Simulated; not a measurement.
The cell is Al₃InN₄ as one 8-atom ordering (P3m1) on the wurtzite lattice; cell and atoms were relaxed with r2SCAN. Space group P3m1 (No. 156), trigonal; a = 3.203 Å, c = 10.466 Å in the conventional setting, 11.63 Å³ an atom. Al has 4 N at 1.89–1.93 Å; Al has 4 N at 1.87–1.94 Å; Al has 4 N at 1.89–1.94 Å; In has 4 N at 2.07–2.19 Å; N has 4 Al at 1.89–1.94 Å; N has 1 Al at 1.87 Å and 3 In at 2.07 Å; N has 3 Al at 1.93 Å and 1 In at 2.19 Å.

```cif
data_structure
_symmetry_space_group_name_H-M 'P3m1'
_symmetry_Int_Tables_number 156
_cell_length_a 3.2035
_cell_length_b 3.2035
_cell_length_c 10.4657
_cell_angle_alpha 90.000
_cell_angle_beta 90.000
_cell_angle_gamma 120.000
_cell_volume 93.01
loop_
_atom_site_label
_atom_site_type_symbol
_atom_site_symmetry_multiplicity
_atom_site_Wyckoff_symbol
_atom_site_fract_x
_atom_site_fract_y
_atom_site_fract_z
_atom_site_occupancy
Al1 Al 1 b 0.33333 0.66667 0.01458 1
Al2 Al 1 b 0.33333 0.66667 0.48483 1
Al3 Al 1 c 0.66667 0.33333 0.24998 1
In1 In 1 c 0.66667 0.33333 0.75144 1
N1 N 1 b 0.33333 0.66667 0.19491 1
N2 N 1 b 0.33333 0.66667 0.66327 1
N3 N 1 c 0.66667 0.33333 0.43014 1
N4 N 1 c 0.66667 0.33333 0.96085 1
```

The questions ask for values computed with an electronic-structure code on this geometry. (Calculated; non-magnetic; the phase may be known or hypothetical.)

Task: Is there a gap with PBE, and of what kind?

Result: The PBE gap is direct at Γ: 1.45 eV.

Task: Estimate the gap with PBE+SOC on 12×12×4.

Result: The PBE+SOC gap is direct at Γ: 1.45 eV. The gap differs by 0.00 eV from PBE's.

Task: Estimate the gap with r2SCAN on 12×12×4.

Result: With r2SCAN the gap is 1.84 eV and direct, at Γ. The gap differs by +0.39 eV from PBE's.

Task: Estimate the gap with HSE06 on 6×6×2.

Result: With HSE06 the gap is 2.60 eV and direct, at Γ. The gap differs by +1.15 eV from PBE's.

Only the levels marked +SOC include spin-orbit coupling.

The meshes of the hybrids are coarse, so their gaps aren't converged to the digits shown.

Time and hardware: 6 timed runs behind this (inputs of 8 atoms) took 6 to 54 s of wall time each (median 21 s), on 4 threads of AMD EPYC 7B13 (Zen 3). For example: PBE band structure, 6 s; r2SCAN single point, 9.5 s; PBE relaxation, 20 s; r2SCAN relaxation, 22 s; HSE06 single point, 54 s. Launch command: `dft run input.yaml --threads 4 --pin off --max-ram 6451MiB --backend cpu --events-out ev --progress --plain --runs-dir out`. This isn't a like-for-like benchmark. The hosts were shared, and the program was a development build.
